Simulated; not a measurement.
A plane-wave DFT run (scalar-relativistic PAW potentials unless the input names others): input and command.

```yaml
crystal:
  lattice:
    - [3.7193391866, 0.0, 0.0]
    - [0.0, 3.7193391866, 0.0]
    - [0.0, 0.0, 4.6456340956]
  atoms:
    - { symbol: Ba, position: [0.5, 0.5, 0.5] }
    - { symbol: Ge, position: [0.0, 0.0, 0.0] }
basis:
  ecutwfc: 420
kpoints:
  mp_grid: { grid: [1, 1, 1] }
hamiltonian:
  xc: pbe
scf:
  occupations: { method: gaussian, width: 0.1 }
  max_iter: 80
output:
  forces: true
  eigenvalues: true
  stress: true
```

```bash
dft run input.yaml --threads 1 --pin off --max-ram 2560MiB --backend cpu --events-out ev --progress --plain --runs-dir out
```

Abridged log:
```
Pseudopotentials: kind: paw
Pseudopotential: Ba, paw, valence charge 10, recommended cutoff 420 eV (normal)
Pseudopotential: Ge, paw, valence charge 14, recommended cutoff 420 eV (normal)
Functional definition: PBE
Crystal: 2 atoms, lattice volume = 64.265 Å³
Basis set: ecut = 420 eV, 1239 PW (Γ), exchange–correlation on 50×50×64 points (8 copies of the dense FFT grid, shifted against one another)
Bands: 16, of which v1, the nominal top of the filled ones, is band 12 counted from 1 (11 counted from 0)
Symmetry: 16 space group operations
Space group: P4/mmm (ITA 123), of the structure as read, at distance tolerance 4.0e-5 Å
k-points: 1
Initial density: superposition of atomic densities (neutral atoms: chi_scale 0, normalization atom), corrected by the library's trained network
Initial wavefunctions: pseudopotential atomic-orbital guess
Functional: x = pbe(κ = 0.804, μ = 0.21951497), c = pbe(β = 0.06672455)
SCF iter   1: F=—  HF=-10239.977566 eV  |F-HF|=—  |Δ(HF+E_count)|=         —  Δρ=5.19e-2  dr2=4.91e0  ethr=1.77e-3  ⟨swp⟩=5.0  Hψ=82  notcnv=0
SCF iter   2: F=—  HF=-10238.411012 eV  |F-HF|=—  |Δ(HF+E_count)|=    1.57e0  Δρ=2.81e-2  dr2=1.03e0  ethr=1.77e-3  ⟨swp⟩=3.0  Hψ=37  notcnv=0
SCF iter   3: F=—  HF=-10238.633057 eV  |F-HF|=—  |Δ(HF+E_count)|=   2.22e-1  Δρ=6.46e-2  dr2=7.96e0  ethr=1.77e-3  ⟨swp⟩=4.0  Hψ=36  notcnv=0  recentre
SCF iter   4: F=—  HF=-10238.373155 eV  |F-HF|=—  |Δ(HF+E_count)|=   2.60e-1  Δρ=2.22e-2  dr2=8.43e-1  ethr=1.77e-3  ⟨swp⟩=3.0  Hψ=32  notcnv=0  defer=1
SCF iter   5: F=—  HF=-10238.200158 eV  |F-HF|=—  |Δ(HF+E_count)|=   1.73e-1  Δρ=1.43e-2  dr2=3.84e-1  ethr=1.77e-3  ⟨swp⟩=2.0  Hψ=22  notcnv=0
SCF iter   6: F=—  HF=-10238.156824 eV  |F-HF|=—  |Δ(HF+E_count)|=   4.33e-2  Δρ=7.75e-3  dr2=1.07e-1  ethr=1.60e-3  ⟨swp⟩=1.0  Hψ=16  notcnv=0
SCF iter   7: F=—  HF=-10238.153196 eV  |F-HF|=—  |Δ(HF+E_count)|=   3.63e-3  Δρ=6.95e-3  dr2=9.36e-2  ethr=4.46e-4  ⟨swp⟩=1.0  Hψ=16  notcnv=0
SCF iter   8: F=—  HF=-10238.149239 eV  |F-HF|=—  |Δ(HF+E_count)|=   3.96e-3  Δρ=7.77e-4  dr2=1.24e-3  ethr=3.90e-4  ⟨swp⟩=1.0  Hψ=24  notcnv=0
SCF iter   9: F=—  HF=-10238.149176 eV  |F-HF|=—  |Δ(HF+E_count)|=   6.35e-5  Δρ=4.88e-4  dr2=4.65e-4  ethr=5.15e-6  ⟨swp⟩=1.0  Hψ=16  notcnv=0
SCF iter  10: F=—  HF=-10238.149151 eV  |F-HF|=—  |Δ(HF+E_count)|=   2.53e-5  Δρ=6.34e-5  dr2=7.51e-6  ethr=1.94e-6  ⟨swp⟩=1.0  Hψ=16  notcnv=0
SCF iter  11: F=—  HF=-10238.149194 eV  |F-HF|=—  |Δ(HF+E_count)|=   4.37e-5  Δρ=4.53e-5  dr2=3.80e-6  ethr=3.13e-8  ⟨swp⟩=1.0  Hψ=16  notcnv=0
SCF iter  12: F=—  HF=-10238.149194 eV  |F-HF|=—  |Δ(HF+E_count)|=   1.28e-7  Δρ=2.49e-5  dr2=1.13e-6  ethr=1.58e-8  ⟨swp⟩=1.0  Hψ=16  notcnv=0
SCF iter  13: F=-10238.149194 eV  HF=-10238.149194 eV  |F-HF|=8.19e-11  |Δ(HF+E_count)|=   5.96e-8  Δρ=6.51e-7  dr2=2.57e-10  ethr=4.17e-10  ⟨swp⟩=3.0  Hψ=52  notcnv=0
SCF 1 converged in 13 iterations: F = -10238.149194 eV  dr2 = 2.57e-10
SCF converged after 13 iterations
Free energy (F): -10238.149194 eV
Harris-Foulkes:  -10238.149194 eV  (|F-HF|=8.19e-11)
Internal energy: -10238.073940 eV  (E = F + TS)
E sigma→0 (E₀):  -10238.111567 eV
Entropy (-TS):   -0.075254 eV (-37.627 meV/atom)
Fermi energy:    9.716343 eV
--- Forces (eV/Å), atoms counted from 1 ---
  atom   1  Ba     0.00000000     0.00000000     0.00000000
  atom   2  Ge     0.00000000     0.00000000     0.00000000
--- Stress (GPa, compression-positive) ---
        7.979819       0.000000       0.000000
        0.000000       7.979819       0.000000
        0.000000       0.000000      31.816797
  P = ⅓ Tr σ = 15.9255 GPa (159.255 kbar)
```

What should be changed?

The fault is one k-point for a small cell (kpoints.mp_grid.grid: [16, 16, 12] → [1, 1, 1], the first being the value of the sound run). Setting it back cures it. The run converged all the same, with an energy at zero smearing 3.6 eV/atom above the reference's, pressure 15.93 GPa, largest force 0.000 eV/Å, gap on the mesh 0.17 eV, so convergence alone doesn't show that an input is right. A reference run on usual settings, whose relaxation ended at this geometry, converged, and the end of its own relaxation has pressure 0.00 GPa, largest force 0.000 eV/Å, no gap on the mesh.

The run took 0.67 s on 1 thread of Arm Neoverse V1 (shared host), peak memory 0.27 GiB.